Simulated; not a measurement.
**ThFeSi (BaPtSb-type structure)**

Computed with an electronic-structure code (plane waves, PAW, 420 eV cutoff): PBEsol, scalar-relativistic, collinear spin, 10×10×8 k-mesh, Gaussian smearing of 0.05 eV; PAW files: the program's generated set soft_2.

```xyz
3
Lattice="4.0569 0.0000 0.0000 -2.0284 3.5134 0.0000 0.0000 0.0000 3.9995" Properties=species:S:1:pos:R:3 pbc="T T T"
Th    0.0000    0.0000    0.0000
Fe    2.0284    1.1711    1.9998
Si    0.0000    2.3422    1.9998
```

The structure was built from a prototype; whether the compound forms in it isn't claimed.

Magnetic state: ferromagnetic, site spin moments Fe 1.42 μB.

The cell is relaxed to zero pressure at this level.

The cell has space group P-6m2 (read at 0.01 Å). In it the stress is 0.01, 0.01, -0.02, 0.00, 0.00, 0.00 GPa and the largest force component 0.000 eV/Å. Each change below starts from this cell, without further relaxation. Stress is in GPa, positive in compression, in the order xx, yy, zz, yz, xz, xy; energies are counted from the cell above and are free energies with the smearing's entropy, which match forces and stress in a metal.

**Question.** What happens when atom 3 (Si) is moved by 0.08 Å along x?

**Answer.** The energy changes by 35.6 meV per cell, and the force on it along the shift is -0.893 eV/Å (−F/u = 11.16 eV/Å²). Stress: 0.49, 0.28, 0.01, 0.00, 0.00, -0.61. Spin moments: Fe 1.40 μB.
```tsv
atom	Fx (eV/Å)	Fy	Fz
Th1	0.304	0.022	0.000
Fe2	0.589	-0.065	0.000
Si3	-0.893	0.043	0.000
```
In a harmonic crystal the energy would rise by −½F·u = ½ × 11.16 × 0.08² eV = 35.7 meV, which matches.

**Question.** What stress follows from an engineering strain of 1 % in zz, atoms carried along?

**Answer.** -0.84, -0.84, -1.53, 0.00, 0.00, 0.00 GPa; the energy changes by 2.7 meV per cell. Spin moments: Fe 1.45 μB.
The change of the stress over the strain gives a clamped-atom stiffness of about 151 GPa for this component, a secant value that lies under the elastic constant in tension and over it in compression, by several per cent for each per cent of strain.
In a harmonic crystal the energy would rise by V(½Cε² − σ₀ε), with σ₀ the stress of the unstrained cell, = 2.7 meV, which matches.

No spin–orbit coupling, a notable omission for heavy elements. The run wasn't fully tested for a lower electronic state. Site moments are of spin, integrated over atomic spheres. Only parallel moments were tried, so the real magnetic order may be another.

Timing: 3 timed runs behind this (inputs of 3 atoms) took 7.3 to 22 s of wall time each, on 4 threads (processor not recorded). The program was a development build.
